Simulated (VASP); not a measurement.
# ZrH (Fm-3m) in VASP: relaxation of cell and atoms with PBE

Aim: the relaxation of cell and atoms of ZrH with PBE.

All numbers are computed with VASP 6.6.1; they aren't measurements. Logs are shortened: lines on timing, memory, paths and dates and some standing lists are left out, and cuts for length are marked.

## 1. Starting point

The structure is cubic, space group Fm-3m (No. 225). Conventional cell: a = 4.540 Å, b = 4.540 Å, c = 4.540 Å, α = 90.00°, β = 90.00°, γ = 90.00°. Around Zr (site symmetry m-3m) lie 6 H at 2.27 Å. H (site symmetry m-3m) is surrounded by 6 Zr at 2.27 Å.

The cell was built by a generator and needn't be a form met in nature.

## 2. Relaxation of cell and atoms, PBE

Contents of INCAR:

```
SYSTEM = ZrH
ALGO = Fast
EDIFF = 1E-4
EDIFFG = -0.08
ENCUT = 520
GGA = PE
IBRION = 2
ISIF = 3
ISMEAR = 0
LASPH = .TRUE.
LCHARG = .FALSE.
LREAL = .FALSE.
LWAVE = .FALSE.
NELM = 60
NSW = 24
PREC = Normal
SIGMA = 0.15
```

Contents of KPOINTS:

```
k-points
0
G
  8 8 8
  0 0 0
```

Contents of POSCAR:

```
ZrH
1.0
    0.0000000000      2.2700000000      2.2700000000
    2.2700000000      0.0000000000      2.2700000000
    2.2700000000      2.2700000000      0.0000000000
Zr H
1 1
Direct
    0.0000000000      0.0000000000      0.0000000000
    0.5000000000      0.5000000000      0.5000000000
```

Potentials or basis: VASP PAW PBE potentials, release 64 (Zr_sv, H).

The run is started by

```console
$ cat potpaw_PBE.64/Zr_sv/POTCAR potpaw_PBE.64/H/POTCAR > POTCAR
$ mpirun -np 1 vasp_std > vasp.out
```

OUTCAR:

```text
SYSTEM = ZrH
   EDIFF = 1E-4
   EDIFFG = -0.08
   ENCUT = 520
   GGA = PE
   IBRION = 2
   ISIF = 3
   ISMEAR = 0
   LASPH = .TRUE.
   LREAL = .FALSE.
   NELM = 60
   NSW = 24
   PREC = Normal

 ion  position               nearest neighbor table
   1  0.000  0.000  0.000-   2 2.27   2 2.27   2 2.27   2 2.27   2 2.27   2 2.27
   2  0.500  0.500  0.500-   1 2.27   1 2.27   1 2.27   1 2.27   1 2.27   1 2.27

  LATTYP: Found a face centered cubic cell.
 ALAT       =     4.5400000000

  Lattice vectors:

 A1 = (   0.0000000000,   2.2700000000,   2.2700000000)
 A2 = (   2.2700000000,   0.0000000000,   2.2700000000)
 A3 = (   2.2700000000,   2.2700000000,   0.0000000000)

Analysis of symmetry for initial positions (statically):
=====================================================================
 Subroutine PRICEL returns:
 Original cell was already a primitive cell.

 Routine SETGRP: Setting up the symmetry group for a
 face centered cubic supercell.

 Subroutine GETGRP returns: Found 48 space group operations
 (whereof 48 operations were pure point group operations)
 out of a pool of 48 trial point group operations.

The static configuration has the point symmetry O_h .

Analysis of symmetry for dynamics (positions and initial velocities):
=====================================================================
 Subroutine PRICEL returns:
 Original cell was already a primitive cell.

 Routine SETGRP: Setting up the symmetry group for a
 face centered cubic supercell.

 Subroutine GETGRP returns: Found 48 space group operations
 (whereof 48 operations were pure point group operations)
 out of a pool of 48 trial point group operations.

The dynamic configuration has the point symmetry O_h .

 Subroutine INISYM returns: Found 48 space group operations
 (whereof 48 operations are pure point group operations),
 and found     1 'primitive' translations

----------------------------------------------------------------------------------------

                                     Primitive cell

  volume of cell :      23.3942

  direct lattice vectors                    reciprocal lattice vectors
     0.000000000  2.270000000  2.270000000    -0.220264317  0.220264317  0.220264317
     2.270000000  0.000000000  2.270000000     0.220264317 -0.220264317  0.220264317
     2.270000000  2.270000000  0.000000000     0.220264317  0.220264317 -0.220264317

  length of vectors
     3.210264787  3.210264787  3.210264787     0.381508988  0.381508988  0.381508988

  position of ions in fractional coordinates (direct lattice)
     0.000000000  0.000000000  0.000000000
     0.500000000  0.500000000  0.500000000

  ion indices of the primitive-cell ions
   primitive index   ion index
                 1           1
                 2           2

----------------------------------------------------------------------------------------

 KPOINTS: k-points

Automatic generation of k-mesh.
 Grid dimensions read from file:
 generate k-points for:    8    8    8

 Generating k-lattice:

  Cartesian coordinates                     Fractional coordinates (reciprocal lattice)
    -0.027533040  0.027533040  0.027533040     0.125000000  0.000000000  0.000000000
     0.027533040 -0.027533040  0.027533040     0.000000000  0.125000000  0.000000000
     0.027533040  0.027533040 -0.027533040     0.000000000  0.000000000  0.125000000

  Length of vectors
     0.047688624  0.047688624  0.047688624

  Shift w.r.t. Gamma in fractional coordinates (k-lattice)
     0.000000000  0.000000000  0.000000000

 Subroutine IBZKPT returns following result:
 ===========================================

 Found     29 irreducible k-points:

 Following reciprocal coordinates:
            Coordinates               Weight
  0.000000  0.000000  0.000000      1.000000
  0.125000  0.000000  0.000000      8.000000
  0.250000  0.000000  0.000000      8.000000
  0.375000  0.000000  0.000000      8.000000
  0.500000  0.000000  0.000000      4.000000
  0.125000  0.125000  0.000000      6.000000
[... 16 lines left out ...]
  0.500000  0.250000  0.125000     48.000000
 -0.375000  0.250000  0.125000     24.000000
 [... further k-points ...]
   k-points           NKPTS =     29   k-points in BZ     NKDIM =     29   number of bands    NBANDS=     10
   number of dos      NEDOS =    301   number of ions     NIONS =      2
   total plane-waves  NPLWV =   5832
   dimension x,y,z NGX =    18 NGY =   18 NGZ =   18
   dimension x,y,z NGXF=    36 NGYF=   36 NGZF=   36
   ions per type =               1   1
   NGX,Y,Z   is equivalent  to a cutoff of   9.32,  9.32,  9.32 a.u.
   NGXF,Y,Z  is equivalent  to a cutoff of  18.64, 18.64, 18.64 a.u.
 SYSTEM =  ZrH
   PREC   = normal    normal or accurate (medium, high low for compatibility)
   ISTART =      0    job   : 0-new  1-cont  2-samecut
   ICHARG =      2    charge: 1-file 2-atom 10-const
   ISPIN  =      1    spin polarized calculation?
   LNONCOLLINEAR =      F non collinear calculations
   LSORBIT =      F    spin-orbit coupling
   LASPH  =      T    aspherical Exc in radial PAW
   ENCUT  =  520.0 eV  38.22 Ry    6.18 a.u.   5.97  5.97  5.97*2*pi/ulx,y,z
   NELM   =     60;   NELMIN=  2; NELMDL= -5     # of ELM steps
   EDIFF  = 0.1E-03   stopping-criterion for ELM
   LREAL  =      F    real-space projection
   EDIFFG = -.8E-01   stopping-criterion for IOM
   NSW    =     24    number of steps for IOM
   IBRION =      2    ionic relax: 0-MD 1-quasi-New 2-CG
   NFREE  =      1    steps in history (QN), initial steepest desc. (CG)
   ISIF   =      3    stress and relaxation
   ISYM   =      2    0-nonsym 1-usesym 2-fastsym
   POTIM  = 0.5000    time-step for ionic-motion
   TEBEG  =    0.0;   TEEND  =   0.0 temperature during run
   PSTRESS=    0.0 pullay stress
   NELECT =      13.0000    total number of electrons
   NUPDOWN=      -1.0000    fix difference up-down
   EMIN   =  10.00;   EMAX   =-10.00  energy-range for DOS
   EFERMI =   0.00;   METHOD = LEGACY
   ISMEAR =     0;   SIGMA  =   0.15  broadening in eV -4-tet -1-fermi 0-gaus
   EFERMI_NEDOS =   21; number of points for ismear=-14 and -15
   IALGO  =     68    algorithm
   IMIX   =      4    mixing-type and parameters
     AMIX     =   0.40;   BMIX     =  1.00
     AMIX_MAG =   1.60;   BMIX_MAG =  1.00
  volume/ion in A,a.u.               =      11.70        78.94
  Fermi-wavevector in a.u.,A,eV,Ry     =   1.345923  2.543425 24.647059  1.811508
  Thomas-Fermi vector in A             =   2.473796
   LORBIT       =      0    0 simple, 1 ext, 2 COOP (PROOUT), +10 PAW based schemes
   GGA     = PE    functional components
   LHFCALC =     F    Hartree Fock is set to
   AEXX    =    0.0000 exact exchange contribution
   IVDW    =     0    specifies the selected vdW correction
   LEPSILON=     F    determine dielectric tensor
   LRPA    =     F    only Hartree local field effects (RPA)
 conjugate gradient relaxation of ions
 non-spin polarized calculation
 RMM-DIIS sequential band-by-band and
 Gauss-broadening in eV      SIGMA  =   0.15
  energy-cutoff  :      520.00
  volume of cell :       23.39
 maximum number of plane-waves:       648
   NGX = 11   NGY = 11   NGZ = 11

--------------------------------------- Ionic step        1  -------------------------------------------

 number of electron      13.0000001 magnetization

 Free energy of the ion-electron system (eV)
  ---------------------------------------------------
  ext. energy  EPLUGINS =         0.00000000
  ---------------------------------------------------
  free energy    TOTEN  =       -12.52882053 eV

  energy without entropy =      -12.50025884  energy(sigma->0) =      -12.51453969

------------------------ aborting loop because EDIFF is reached ----------------------------------------

  FORCE on cell =-STRESS in cart. coord.  units (eV):
  Direction    XX          YY          ZZ          XY          YZ          ZX
  --------------------------------------------------------------------------------------
  -------------------------------------------------------------------------------------
  Total        0.8480491      0.8480491      0.8480491      0.0000000      0.0000000     -0.0000000
  in kB       58.0796529     58.0796529     58.0796529      0.0000000      0.0000000     -0.0000000
  external PRESSURE =      58.0796529 kB  Pullay stress =       0.0000000 kB

 VOLUME and BASIS-vectors are now :
 -----------------------------------------------------------------------------
  energy-cutoff  :      520.00
  volume of cell :       23.39
      direct lattice vectors                 reciprocal lattice vectors
     0.000000000  2.270000000  2.270000000    -0.220264317  0.220264317  0.220264317
     2.270000000  0.000000000  2.270000000     0.220264317 -0.220264317  0.220264317
     2.270000000  2.270000000  0.000000000     0.220264317  0.220264317 -0.220264317
[... 37 lines left out ...]
 POSITION                                       TOTAL-FORCE (eV/Angst)
 -----------------------------------------------------------------------------------
      4.63287      2.31644      2.31644        -0.000000      0.000000     -0.000000
      2.31644      2.31644      2.31644         0.000000     -0.000000      0.000000
 -----------------------------------------------------------------------------------
    total drift:                                0.000000      0.000000      0.000000

  FREE ENERGIE OF THE ION-ELECTRON SYSTEM (eV)
  ---------------------------------------------------
  free  energy   TOTEN  =       -12.5429838575 eV

  energy  without entropy=      -12.5190800336  energy(sigma->0) =      -12.53103195

--------------------------------------- Ionic step        3  -------------------------------------------

 number of electron      13.0000004 magnetization

 Free energy of the ion-electron system (eV)
  ---------------------------------------------------
  ext. energy  EPLUGINS =         0.00000000
  ---------------------------------------------------
  free energy    TOTEN  =       -12.54599982 eV

  energy without entropy =      -12.52066969  energy(sigma->0) =      -12.53333475

 E-fermi :   9.1781     XC(G=0): -11.3945

 val. band max:        9.1279454412   @ k =   0.5000   0.2500   0.0000
 cond. band min:       9.2324154089   @ k =  -0.2500   0.1250   0.0000
 fundamental gap:      0.1044699677
 Fermi energy:         9.1780689378

 k-point     1 :       0.0000    0.0000    0.0000
  band No.  band energies     occupation
      1     -39.6426      2.00000
      2     -17.2431      2.00000
      3     -17.2431      2.00000
      4     -17.2431      2.00000
      5       0.6598      2.00000
      6       9.9258      0.00000
      7       9.9258      0.00000
      8       9.9258      0.00000
      9      12.1231      0.00000
     10      12.1231      0.00000

 k-point     2 :       0.1250    0.0000    0.0000
  band No.  band energies     occupation
      1     -39.6252      2.00000
      2     -17.3812      2.00000
      3     -17.2591      2.00000
      4     -17.2591      2.00000
      5       1.0759      2.00000
      6       9.4655      0.00672
      7      10.1103      0.00000
      8      10.1103      0.00000
      9      11.8859      0.00000
     10      11.8859      0.00000
[... 274 lines left out ...]
 k-point    24 :      -0.3750    0.2500    0.1250
  band No.  band energies     occupation
      1     -39.5024      2.00000
      2     -18.0024      2.00000
      3     -17.5789      2.00000
      4     -17.4246      2.00000
      5       3.8029      2.00000
      6       6.9835      2.00000
      7       9.0335      1.82709
      8      10.4244      0.00000
      9      13.5202      0.00000
     10      14.2041      0.00000

 [... further k-points ...]

------------------------ aborting loop because EDIFF is reached ----------------------------------------

  FORCE on cell =-STRESS in cart. coord.  units (eV):
  Direction    XX          YY          ZZ          XY          YZ          ZX
  --------------------------------------------------------------------------------------
  -------------------------------------------------------------------------------------
  Total        0.0791783      0.0791783      0.0791783      0.0000000     -0.0000000      0.0000000
  in kB        5.1979240      5.1979240      5.1979240      0.0000000     -0.0000000      0.0000000
  external PRESSURE =       5.1979240 kB  Pullay stress =       0.0000000 kB

 VOLUME and BASIS-vectors are now :
 -----------------------------------------------------------------------------
  energy-cutoff  :      520.00
  volume of cell :       24.41
      direct lattice vectors                 reciprocal lattice vectors
     0.000000000  2.302248759  2.302248759    -0.217178964  0.217178964  0.217178964
     2.302248759  0.000000000  2.302248759     0.217178964 -0.217178964  0.217178964
     2.302248759  2.302248759 -0.000000000     0.217178964  0.217178964 -0.217178964

 POSITION                                       TOTAL-FORCE (eV/Angst)
 -----------------------------------------------------------------------------------
      0.00000      0.00000      0.00000         0.000000      0.000000      0.000000
      2.30225      2.30225      2.30225        -0.000000     -0.000000     -0.000000
 -----------------------------------------------------------------------------------
    total drift:                                0.000000      0.000000      0.000000

  FREE ENERGIE OF THE ION-ELECTRON SYSTEM (eV)
  ---------------------------------------------------
  free  energy   TOTEN  =       -12.5459998165 eV

  energy  without entropy=      -12.5206696892  energy(sigma->0) =      -12.53333475

 reached required accuracy - stopping structural energy minimisation
```

Run time: 14 s. Hardware: 1 thread of Intel Xeon Platinum 8488C (Sapphire Rapids), shared host; peak memory 0.12 GiB.

Results:

```yaml
Free_energy: -12.5460 eV
Relaxed_volume: 12.20 Å³/atom
Relaxed_cell: a = 3.256 Å, b = 3.256 Å, c = 3.256 Å, α = 60.00°, β = 60.00°, γ = 60.00°
Space_group_after_relaxing_to_0.05_Å: Fm-3m (No. 225)
Energy_gained_by_relaxing: 8.6 meV/atom
Ionic_steps: 3
Pressure_after_relaxing: 0.5 GPa
Band_gap_on_the_k_mesh: none (metal or under the smearing width)
```

Step by step:
| step | energy change (eV) | largest force (eV/Å) | pressure (GPa) | volume (Å³) |
| --- | --- | --- | --- | --- |
| 1 | 0.0000 | 0.0000 | 5.81 | 23.39 |
| 2 | -0.0142 | 0.0000 | -1.46 | 24.86 |
| 3 | -0.0172 | 0.0000 | 0.52 | 24.41 |

Final structure:
```yaml
crystal:
  lattice:
    - [0.00000, 2.30225, 2.30225]
    - [2.30225, 0.00000, 2.30225]
    - [2.30225, 2.30225, 0.00000]
  atoms:
    - { symbol: Zr, position: [0.00000, 0.00000, 0.00000] }
    - { symbol: H, position: [0.50000, 0.50000, 0.50000] }
```

Levels at points of the mesh, in eV from the Fermi level:
```csv
k point,band 2,band 3,band 4,band 5,band 6,band 7,band 8,band 9,band 10
"(0.00, 0.00, 0.00)",-26.42,-26.42,-26.42,-8.52,0.75,0.75,0.75,2.95,2.95
"(0.50, 0.00, 0.00)",-27.31,-26.53,-26.53,-4.51,-3.32,0.26,0.26,4.69,4.69
"(0.50, 0.50, 0.00)",-27.22,-26.73,-26.73,-6.90,-2.26,2.04,4.65,5.29,5.29
```

Caveat: the relaxation stopped at a loose force limit of 0.08 eV/Å, so its end isn't a converged minimum.
